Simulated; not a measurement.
An input:

```yaml
crystal:
  lattice:
    - [-6.0748133333, 5.6784525525, 1.3930613576]
    - [5.6784525525, -6.0748133333, 1.3930613576]
    - [2.7835290489, 2.7835290489, -2.1189968536]
  atoms:
    - { symbol: P, position: [0.0774355718, 0.9225644282, 1.0] }
    - { symbol: P, position: [0.6725644282, 0.3274355718, 0.5] }
hamiltonian:
  xc: blyp
  pseudopotentials:
    kind: paw
    paw:
      P: "pseudopotentials/P.paw"
basis:
  ecutwfc: 420
  fft_grid_basis: typed
kpoints:
  mp_grid: { grid: [24, 24, 16], shift: [0, 0, 0] }
magnetization:
  spin_polarized: false
scf:
  occupations: { method: fermi_dirac, width: 0.1 }
output:
  stress: true
```

Terminal output

```
Engine: dft, aarch64-unknown-linux-gnu
Pseudopotentials: kind: paw
Pseudopotential: P, paw, valence charge 5, recommended cutoff 420 eV (normal) 
Functional definition: BLYP
  parameter beta = 0.0042
  parameter a = 0.04918
  parameter b = 0.132
  parameter c = 0.2533
  parameter d = 0.349
  exchange = b88_x(beta = beta)
  correlation = lyp_c(a = a, b = b, c = c, d = d)
Crystal: 2 atoms, lattice volume = 81.278 Å³
Basis set: ecut = 420 eV, 1605 PW (Γ), exchange–correlation on 120×120×60 points (8 copies of the dense FFT grid, shifted against one another)
Bands: 9, of which v1, the nominal top of the filled ones, is band 5 counted from 1 (4 counted from 0)
Symmetry: 4 space group operations
Space group: C2/c (ITA 15), of the structure as read, at distance tolerance 4.3e-5 Å
k-points: 2414 of 9216
Non-local potential: P, projectors of the file, l = 0: 2, l = 1: 2, l = 2: 2
PAW form: soft (Blöchl's): semilocal exchange-correlation on the pseudo side does not see the compensation charge
PAW frozen core: P, regenerated for the run's functional, and the local potential with it (the file was generated under x = pbe(κ = 0.804, μ = 0.2195149727645171), c = pbe(β = 0.06672455060314922))
PAW one-centre angular grid: P, 110 points (default); XC on 64 Gauss nodes
Initial density: superposition of atomic densities (neutral atoms: chi_scale 0, normalization atom), corrected by the library's trained network
Initial wavefunctions: pseudopotential atomic-orbital guess
Functional: x = b88, c = lyp
SCF iter   1: F=—  HF=-1518.988661 eV  |F-HF|=—  |Δ(HF+E_count)|=         —  Δρ=4.82e-3  dr2=2.30e-2  ethr=1.77e-3  ⟨swp⟩=7.1  Hψ=197980  notcnv=0
SCF iter   2: F=—  HF=-1518.979435 eV  |F-HF|=—  |Δ(HF+E_count)|=   9.23e-3  Δρ=1.54e-3  dr2=3.52e-3  ethr=2.30e-4  ⟨swp⟩=2.5  Hψ=63609  notcnv=0
SCF iter   3: F=—  HF=-1518.978515 eV  |F-HF|=—  |Δ(HF+E_count)|=   9.20e-4  Δρ=4.45e-4  dr2=3.59e-4  ethr=3.52e-5  ⟨swp⟩=2.6  Hψ=44393  notcnv=0
SCF iter   4: F=—  HF=-1518.978441 eV  |F-HF|=—  |Δ(HF+E_count)|=   7.38e-5  Δρ=8.93e-5  dr2=4.64e-6  ethr=3.59e-6  ⟨swp⟩=2.2  Hψ=38490  notcnv=0
SCF iter   5: F=—  HF=-1518.978448 eV  |F-HF|=—  |Δ(HF+E_count)|=   7.03e-6  Δρ=1.53e-5  dr2=9.28e-8  ethr=4.64e-8  ⟨swp⟩=2.4  Hψ=42065  notcnv=0
SCF iter   6: F=-1518.978449 eV  HF=-1518.978449 eV  |F-HF|=1.19e-8  |Δ(HF+E_count)|=   7.97e-7  Δρ=1.14e-6  dr2=1.16e-9  ethr=9.28e-10  ⟨swp⟩=3.5  Hψ=92313  notcnv=0
SCF 1 converged in 6 iterations: F = -1518.978449 eV  dr2 = 1.16e-9
SCF converged after 6 iterations
Free energy (F): -1518.978449 eV
Harris-Foulkes:  -1518.978449 eV  (|F-HF|=1.19e-8)
Internal energy: -1518.959870 eV  (E = F + TS)
E sigma→0 (E₀):  -1518.969160 eV
Entropy (-TS):   -0.018579 eV (-9.289 meV/atom)
Fermi energy:    0.844568 eV
--- Per-component energies (eV) ---
  E_band       = -45.313449
  E_kinetic    = 134.136193
  E_local      = -567.820853  (includes V_loc(G=0)·N_el)
  E_nonlocal   = 69.714214
  E_hartree    = 223.944126
  E_xc         = -117.317975
  E_vxc        = -113.177876  (∫ρ·V_xc dr)
  E_paw        = -1149.346320  (= ΣΔE_a)
  E_vpaw       = -16.053634  (= ΣTr[D̂ρ^β])
  E_aug_tail   = 0.000007  (compensation charges beyond the density's cutoff)
  E_ewald      = -112.302084
  E_core_change = 0.032821  (= ΣΔE_core)
  E_smearing   = -0.018579  (= −TS)
  E_closure    = 0.000000  (closes the sum)
  Σ components = -1518.978449   (vs F -1518.978449, Δ=0.00e0)
--- Stress (GPa, compression-positive) ---
       -3.282371      -0.697112      -0.106972
       -0.697112      -3.282371      -0.106972
       -0.106972      -0.106972      -3.028690
  P = ⅓ Tr σ = -3.1978 GPa (-31.978 kbar)
```

The BLYP equation of state behind this (2 atoms in its input) took 54 s of wall time on 2 threads (processor not recorded). The program was a development build.
